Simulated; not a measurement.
Input

```yaml
crystal:
  lattice:
    - [3.6659771916, 0.0, 0.0]
    - [-1.8329885958, 3.1748293776, 0.0]
    - [0.0, 0.0, 5.9672550547]
  atoms:
    - { symbol: Tm, position: [0.3333333333, 0.6666666667, 0.25], spin: 1.182 }
    - { symbol: Tm, position: [0.6666666667, 0.3333333333, 0.75], spin: 1.182 }
hamiltonian:
  xc: pbe
  pseudopotentials:
    kind: paw
    paw:
      Tm: "pseudopotentials/Tm.paw"
basis:
  ecutwfc: 420
  fft_grid_basis: typed
kpoints:
  mp_grid: { grid: [13, 13, 7], shift: [0, 0, 0] }
magnetization:
  spin_polarized: true
scf:
  occupations: { method: fermi_dirac, width: 0.05 }
output:
  stress: true
```

and its output:

```
Warning: where this run starts from atoms, the 4f shell of Tm (site 0, from 0) starts with a moment of 1.50 μB, by Hund's first rule and in the place of the 1.18 μB that the deck gives it, the electrons of either spin spread evenly over its orbitals. The first iterations hold it so, then one of them chooses the order of the orbitals in the run's own bands; that SCF has its whole band count from the start. From atoms the spins of two such shells start parallel, and a state with them opposed can lie lower; the other sense is tried behind the close alone, where the run goes by scf.lower_state_search: standard or full and nothing bars that. To start from spheres of the given moment, with no order chosen, type scf.initial_density.shell_occupations: []
Warning: where this run starts from atoms, the 4f shell of Tm (site 1, from 0) starts with a moment of 1.50 μB, by Hund's first rule and in the place of the 1.18 μB that the deck gives it, the electrons of either spin spread evenly over its orbitals. The first iterations hold it so, then one of them chooses the order of the orbitals in the run's own bands; that SCF has its whole band count from the start. From atoms the spins of two such shells start parallel, and a state with them opposed can lie lower; the other sense is tried behind the close alone, where the run goes by scf.lower_state_search: standard or full and nothing bars that. To start from spheres of the given moment, with no order chosen, type scf.initial_density.shell_occupations: []
Engine: dft, x86_64-unknown-linux-gnu
Pseudopotentials: kind: paw
Pseudopotential: Tm, paw, valence charge 23, recommended cutoff 420 eV (normal) 
Functional definition: PBE
  parameter kappa = 0.804
  parameter beta = 0.06672455060314922
  exchange = pbe_x(kappa = kappa, mu = beta*pi^2/3)
  correlation = pbe_c(beta = beta)
Crystal: 2 atoms, lattice volume = 69.452 Å³
Basis set: ecut = 420 eV, 1363 PW (Γ)
Bands: 30, of which v1, the nominal top of the filled ones, is band 23 counted from 1 (22 counted from 0)
Symmetry: 24 space group operations
Space group: P63/mmc (ITA 194), of the structure as read, at distance tolerance 4.1e-5 Å
Magnetic group: BNS 194.263 (UNI 1493), of the structure as read, at distance tolerance 4.1e-5 Å
k-points: 84 of 1183
Non-local potential: Tm, projectors of the file, l = 0: 3, l = 1: 2, l = 2: 2, l = 3: 3
PAW form: soft (Blöchl's): semilocal exchange-correlation on the pseudo side does not see the compensation charge
PAW one-centre angular grid: Tm, 590 points (default); XC on 64 Gauss nodes
Initial density: superposition of atomic densities (chi_scale 0.1, normalization cell)
Initial wavefunctions: pseudopotential atomic-orbital guess
Functional: x = pbe(κ = 0.804, μ = 0.2195149727645171), c = pbe(β = 0.06672455060314922)
SCF iter   1: F=—  HF=-25823.013114 eV  |F-HF|=—  |Δ(HF+E_count)|=         —  Δρ=1.65e-2 (↑1.65e-2 ↓5.59e-3)  dr2=1.49e-1  dr2_m=6.23e-2  M=2.633 μB ∫|m|=2.816 μB  β_m=0.30  ethr=3.10e-3  ⟨swp⟩=5.3  Hψ=21382  notcnv=0  defer=6
spin=Collinear: Kerker preconditioning applied to the charge; magnetization (m = ρ↑ − ρ↓) channel mixes plain (no charge-response kernel on spin).
SCF iter   2: F=—  HF=-25823.196677 eV  |F-HF|=—  |Δ(HF+E_count)|=   1.84e-1  Δρ=1.05e-2 (↑1.05e-2 ↓7.60e-3)  dr2=5.20e-2  dr2_m=4.52e-2  M=2.570 μB ∫|m|=2.804 μB  β_m=0.58  ethr=3.23e-4  ⟨swp⟩=3.1  Hψ=11772  notcnv=0  defer=56
SCF iter   3: F=—  HF=-25823.079193 eV  |F-HF|=—  |Δ(HF+E_count)|=   1.17e-1  Δρ=5.88e-3 (↑5.88e-3 ↓4.12e-3)  dr2=1.79e-2  dr2_m=1.37e-2  M=2.445 μB ∫|m|=2.802 μB  β_m=0.63  ethr=1.13e-4  ⟨swp⟩=3.0  Hψ=9372  notcnv=0  defer=56
SCF iter   4: F=—  HF=-25823.310217 eV  |F-HF|=—  |Δ(HF+E_count)|=   2.31e-1  Δρ=8.23e-3 (↑1.68e-3 ↓8.23e-3)  dr2=3.69e-2  dr2_m=8.14e-3  M=2.304 μB ∫|m|=2.759 μB  β_m=0.74  ethr=3.90e-5  ⟨swp⟩=3.0  Hψ=11208  notcnv=0  defer=59
SCF iter   5: F=—  HF=-25823.158630 eV  |F-HF|=—  |Δ(HF+E_count)|=   1.52e-1  Δρ=5.96e-3 (↑1.23e-3 ↓5.96e-3)  dr2=2.39e-2  dr2_m=3.95e-3  M=2.214 μB ∫|m|=2.699 μB  β_m=0.91  ethr=3.90e-5  ⟨swp⟩=2.4  Hψ=10114  notcnv=0  defer=58
...
SCF iter  16: F=—  HF=-25823.160186 eV  |F-HF|=—  |Δ(HF+E_count)|=   1.29e-6  Δρ=2.22e-5 (↑2.16e-5 ↓2.22e-5)  dr2=7.83e-7  dr2_m=1.82e-8  M=2.178 μB ∫|m|=2.846 μB  β_m=0.99  ethr=3.98e-9  ⟨swp⟩=2.9  Hψ=45963  notcnv=0  defer=129
SCF iter  17: F=—  HF=-25823.160186 eV  |F-HF|=—  |Δ(HF+E_count)|=   8.15e-8  Δρ=4.52e-6 (↑3.55e-6 ↓4.52e-6)  dr2=1.47e-8  dr2_m=5.64e-9  M=2.178 μB ∫|m|=2.846 μB  β_m=0.99  ethr=1.70e-9  ⟨swp⟩=2.0  Hψ=34801  notcnv=0  defer=129
SCF iter  18: F=—  HF=-25823.160186 eV  |F-HF|=—  |Δ(HF+E_count)|=   5.77e-8  Δρ=4.98e-6 (↑1.92e-6 ↓4.98e-6)  dr2=1.24e-8  dr2_m=3.61e-9  M=2.178 μB ∫|m|=2.846 μB  β_m=1.00  ethr=3.20e-11  ⟨swp⟩=3.2  Hψ=44813  notcnv=0  defer=129
SCF iter  19: F=—  HF=-25823.160187 eV  |F-HF|=—  |Δ(HF+E_count)|=   1.08e-7  Δρ=5.45e-6 (↑1.82e-6 ↓5.45e-6)  dr2=1.74e-8  dr2_m=3.86e-9  M=2.177 μB ∫|m|=2.846 μB  β_m=1.00  ethr=2.69e-11  ⟨swp⟩=3.5  Hψ=53978  notcnv=0  defer=129
SCF iter  20: F=—  HF=-25823.160187 eV  |F-HF|=—  |Δ(HF+E_count)|=   4.19e-8  Δρ=2.15e-6 (↑1.03e-6 ↓2.15e-6)  dr2=2.60e-9  dr2_m=8.49e-10  M=2.177 μB ∫|m|=2.846 μB  β_m=1.00  ethr=2.69e-11  ⟨swp⟩=3.0  Hψ=43344  notcnv=0  defer=129
SCF iter  21: F=-25823.160187 eV  HF=-25823.160187 eV  |F-HF|=2.92e-8  |Δ(HF+E_count)|=   3.71e-8  Δρ=8.23e-6 (↑7.70e-7 ↓8.23e-6)  dr2=2.68e-8  dr2_m=1.08e-8  M=2.177 μB ∫|m|=2.846 μB  ethr=5.66e-12  ⟨swp⟩=4.6  Hψ=96267  notcnv=0
SCF 2 converged in 21 iterations: F = -25823.160187 eV  dr2 = 2.68e-8
SCF converged after 21 iterations
Magnetization: 2.1770 μB (24.0885 up, 21.9115 down)
Absolute magnetization: 2.8385 μB (∫|ρ↑−ρ↓|, with the PAW one-centre terms)
Spin contamination: 0.2805 ħ² per cell (⟨S²⟩ above its minimum at these occupations)
Per-site moments (μB) at R_I (Å): [(1.1817086103954189, 1.5089737977115365), (1.1817086103954189, 1.5089737977115365)]
Free energy (F): -25823.160187 eV
Harris-Foulkes:  -25823.160187 eV  (|F-HF|=2.92e-8)
Internal energy: -25822.992602 eV  (E = F + TS)
E sigma→0 (E₀):  -25823.076394 eV
Entropy (-TS):   -0.167585 eV (-83.793 meV/atom)
Fermi energy:    10.686067 eV
--- Per-component energies (eV) ---
  E_band       = -21.338667
  E_kinetic    = 703.227421
  E_local      = -12601.569184  (includes V_loc(G=0)·N_el)
  E_nonlocal   = 2991.009604
  E_hartree    = 5292.612719
  E_xc         = -331.188011
  E_vxc        = -389.377772  (∫ρ·V_xc dr)
  E_paw        = -15133.714599  (= ΣΔE_a)
  E_vpaw       = -1309.832046  (= ΣTr[D̂ρ^β])
  E_aug_tail   = -0.000022  (compensation charges beyond the density's cutoff)
  E_ewald      = -6743.370530
  E_smearing   = -0.167585  (= −TS)
  E_closure    = 0.000000  (closes the sum)
  Σ components = -25823.160187   (vs F -25823.160187, Δ=0.00e0)
--- Stress (GPa, compression-positive) ---
       -0.108686       0.018930      -0.021067
        0.018930      -0.130545      -0.012163
       -0.021367      -0.012336       0.135173
  P = ⅓ Tr σ = -0.0347 GPa (-0.347 kbar)
--- Band table (eV; the first three rows and the last of 644) ---
  k-point 0 ↑: bands = ["-39.7951", "-39.7721", "-13.2472", "-12.9148", "-12.9139", "-12.8597", "-12.8588", "-12.8361", "5.6624", "8.9168", "9.1054", "9.1266", "9.1288", "9.1378", "9.1437", "9.1978", "9.5133", "9.5186", "9.5731", "9.5733", "9.6083", "9.6161", "9.6193", "9.6255", "11.3199", "13.4136", "13.4213", "13.4553", "14.0179", "14.0279"]
  k-point 1 ↑: bands = ["-39.7939", "-39.7732", "-13.2278", "-12.9121", "-12.9112", "-12.8659", "-12.8616", "-12.8539", "5.7873", "8.7055", "9.1027", "9.1135", "9.1263", "9.1423", "9.1441", "9.1956", "9.5066", "9.5189", "9.5750", "9.5776", "9.6087", "9.6119", "9.6211", "9.6295", "11.3988", "13.3188", "13.3615", "13.3691", "13.9175", "13.9271"]
  k-point 2 ↑: bands = ["-39.7907", "-39.7764", "-13.1730", "-12.9185", "-12.9043", "-12.9034", "-12.8694", "-12.8680", "6.1501", "8.1350", "9.0983", "9.1028", "9.1257", "9.1448", "9.1533", "9.1887", "9.4998", "9.5158", "9.5798", "9.5882", "9.6024", "9.6140", "9.6235", "9.6331", "11.6366", "12.9575", "13.2988", "13.3062", "13.6922", "13.7010"]
  k-point 321 ↓: bands = ["-39.2457", "-39.2440", "-12.9136", "-12.8959", "-12.6506", "-12.6257", "-12.6047", "-12.5804", "9.1894", "9.4044", "10.1189", "10.1236", "10.1382", "10.1424", "10.1641", "10.2095", "10.2189", "10.2315", "10.5816", "10.5900", "10.6540", "10.6994", "10.7135", "10.7225", "11.1587", "11.1978", "12.1876", "12.3547", "14.1636", "14.8270"]
```

With an open f shell the SCF can settle in more than one state.

Timing: the PBE equation of state behind this (2 atoms in its input) took 79 s on 4 threads (processor not recorded). The program was a development build.
